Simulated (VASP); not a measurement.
Here is a VASP 6.6.1 calculation.

The input INCAR:

```
PREC = Accurate ; ENCUT = 520
EDIFF = 1E-6 ; ISMEAR = -1
SIGMA = 0.15 ; LREAL = False
LASPH = True ; NELM = 100
ALGO = Fast ; ISIF = 2
LWAVE = False ; LCHARG = False
GGA = PS ; NBANDS = 11
```

KPOINTS

```
regular mesh
0
Gamma
  14 14 14
```

Contents of POSCAR:

```
AlAs
1.0
    0.0000000000      2.6028000000      2.6028000000
    2.6028000000      0.0000000000      2.6028000000
    2.6028000000      2.6028000000      0.0000000000
Al As
1 1
Direct
    0.0000000000      0.0000000000      0.0000000000
    0.5000000000      0.5000000000      0.5000000000
```

Potentials or basis: VASP PAW PBE potentials, release 64 (Al, As).

Command:

```console
$ cat potpaw_PBE.64/Al/POTCAR potpaw_PBE.64/As/POTCAR > POTCAR
$ mpirun -np 1 vasp_std > vasp.out
```

Task: Estimate the band gap on the k mesh.

Result: None (metal or under the smearing width).

Task: Predict the pressure.

Result: 2.8 GPa.

Caveat: the PAW data sets were made with another functional, which shifts forces and pressure a little.

Run time: the PBEsol single point behind this (2 atoms in its input) took 20 s (wall time) on one MPI rank of Intel Xeon 6975P-C (Granite Rapids). The host was shared with other jobs, which can slow a run.
